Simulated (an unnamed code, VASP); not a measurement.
## Ag: VASP beside the unnamed code

```
CELL_PARAMETERS angstrom
2.26492 0.00000 0.00000
0.00000 2.26492 0.00000
0.00000 0.00000 2.26492
ATOMIC_POSITIONS crystal
Ag 0.00000 0.00000 0.00000
```

Change from the starting cell: volume scaled by 0.6, LAPW.

Alike in both runs: task single point; functional PBEsol; k mesh 16 × 16 × 16; occupations fermi-dirac, width 0.05 eV; no spin polarisation.

|  | VASP | unnamed code |
| --- | --- | --- |
| version | VASP 6.6.1 | unnamed code |
| potentials or method | VASP PAW PBE potentials, release 64 (Ag), cutoff 520 eV | all-electron LAPW, scalar-relativistic |

|  | VASP | unnamed code | unnamed code less VASP |
| --- | --- | --- | --- |
| pressure (GPa) | 180.7 | 183.0 | +2.28 |

The unnamed code ran all-electron here, so the differences hold the error of VASP's frozen core and of both bases.

Caveats: the cell as given lies far from equilibrium; so large a pressure means that the cell lies far from this level's equilibrium, or that cutoff or potentials fall short (VASP); the potentials were made for another functional, which shifts forces and pressure (VASP).

Cost of the runs:

- unnamed code: 20 s of wall time on 1 thread of an Arm Neoverse V1, started by `dft run input.yaml --threads 1 --pin off --max-ram 2048MiB --backend cpu --events-out ev --progress --plain --runs-dir out`.

Each time is that of a single run on a shared host, so it is rough. A run may also have computed things that aren't shown. The unnamed code was a development build. These times show the scale of the cost.
